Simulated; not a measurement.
# Is this CdHg2Se3 structure stable?

It was reached by relaxing an invented guess, and it needn't be the stable form of this composition.

Level of theory: DFT PBE, scalar-relativistic, plane waves, PAW. Plane waves to 420 eV, a 12×12×4 mesh through Γ for the 6-atom cell and 0.10 eV Gaussian smearing; no spin polarisation.

```
Cd Hg Se
1.0
     4.41414    0.00000    0.00000
    -2.20707    3.82276    0.00000
     0.00000    0.00000   10.79390
Cd Hg Se
1 2 3
Cartesian
  0.0000 0.0000 0.0097
  2.2071 1.2743 7.2057
  0.0000 2.5485 3.5859
  0.0000 0.0000 8.1134
  2.2071 1.2743 4.4992
  0.0000 2.5485 0.8723
```

Formation energies are uncorrected and refer to the elements' standard structures at the same level. The references include crystalline Hg.

**Question.** These tests were run: energy against the elements; random kick, then relaxation without symmetry; phonons on a 2×2×1 q mesh. What do they show?

**Answer.**

```tsv
test	result
energy against the elements	−0.35 eV/atom
random kick, then relaxation without symmetry	returns
phonons on a 2×2×1 q mesh	no imaginary mode on the mesh, but the interpolation dips to 16i cm⁻¹ between its points
```

It fails none of these tests outright. Whether a mixture of other phases lies lower isn't tested here. Undecided within the accuracy: phonons on a 2×2×1 q mesh.

These runs have no spin–orbit coupling, which can matter for Hg. The reference form of Se is held partly by dispersion forces, which this level lacks. The kick test ran on a coarse mesh. The run for the phonons used a 12×12×4 k mesh and Fermi–Dirac smearing of 0.15 eV.

Wall time of the runs, where recorded: PBE single point (6 atoms), 3.2 s; PBE cell relaxation (6 atoms), 41 s; PBE phonon run, 24 min. They ran on 4 threads of Arm Neoverse V2. Launch command: `dft run input.yaml --threads 4 --pin off --max-ram 8192MiB --backend cpu --events-out ev --progress --plain --runs-dir out`. The times give a sense of scale, and aren't a controlled comparison. The hosts were shared, and the program was a development build.
